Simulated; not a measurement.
Computed with DFT PBE, scalar-relativistic, plane waves, PAW. Cutoff 420 eV, Γ-centred meshes of about 0.25 Å⁻¹ or finer for metals and 0.3 Å⁻¹ for insulators (2π included), Gaussian smearing. No spin polarisation.

These are static total energies at zero pressure.

Two relaxed structures of ScAg3B2:

1.

```xyz
6
Lattice="-2.3232 2.3232 4.4006 2.3232 -2.3232 4.4006 2.3232 2.3232 -4.4006" Properties=species:S:1:pos:R:3 pbc="T T T"
Sc    0.0000    0.0000    0.0000
Ag    0.0000    2.3232    2.2003
Ag    2.3232    0.0000    2.2003
Ag    0.0000    0.0000    4.4006
B     0.0000    2.3232    0.0000
B     2.3232    0.0000    0.0000
```

2.

```xyz
6
Lattice="4.6345 0.0000 0.0000 0.0000 4.6345 0.0000 0.0000 0.0000 4.4395" Properties=species:S:1:pos:R:3 pbc="T T T"
Sc    0.0000    0.0000    0.0000
Ag    2.3172    2.3172    0.0000
Ag    2.3172    0.0000    2.2197
Ag    0.0000    2.3172    2.2197
B     2.3172    0.0000    0.0000
B     0.0000    2.3172    0.0000
```

Question: Which placement of the atoms is lower in energy, and by how much?

Answer: Cell 1 is lower, by 11 meV/atom. The two share one framework of sites and differ in which element sits where. Cell 1 has space group I4/mmm (No. 139), 15.8 Å³/atom and no gap on its mesh; cell 2 has space group P4/mmm (No. 123), 15.9 Å³/atom and no gap. Counting B atoms around Ag and Sc (those within 1.25 times the shortest such distance or 1.15 times the sum of covalent radii; a slash parts the counts of unlike sites), cell 1 and cell 2 both have Sc 4, Ag 2/4. Even the lower one lies +0.37 eV/atom against the reference forms of the elements (uncorrected), so neither is stable at this level. In cell 1, around Sc lie 4 B at 2.32 Å and 12 Ag at 3.20–3.29 Å; around Ag on a site of symmetry -4m2 lie 2 B at 2.20 Å, 4 Sc at 3.20 Å and 8 Ag at 3.20–3.29 Å; around B lie 4 Ag at 2.20–2.32 Å and 2 Sc at 2.32 Å; 1 more site not described. In cell 2, around Sc lie 4 B at 2.32 Å and 12 Ag at 3.21–3.28 Å; around Ag on a site of symmetry 4/mmm lie 4 B at 2.32 Å, 8 Ag at 3.21 Å and 4 Sc at 3.28 Å; around B lie 4 Ag at 2.22–2.32 Å and 2 Sc at 2.32 Å; 1 more site not described. Both come from trial cells of a structure search, whose lowest cell (P-6m2, 15.5 Å³/atom) lies 139 meV/atom below the lower of the two.

For metals, differences of a few meV/atom aren't resolved. Trial moments fell under 0.15 μB along the way in I4/mmm and P4/mmm; another start might hold them. Cells relaxed within their symmetry can be saddle points.

Wall-clock times with 6 atoms in the input, where recorded: PBE single point (2 runs), 15 to 21 s each; PBE cell relaxation (3 runs), 53 s to 2.2 min each. They ran on one thread of Arm Neoverse V2. Launch command: `dft run input.yaml --threads 1 --pin off --max-ram 2560MiB --backend cpu --events-out ev --progress --plain --runs-dir out`. Each time covers all that its run computed. The hosts were shared with other jobs. The program was a development build.
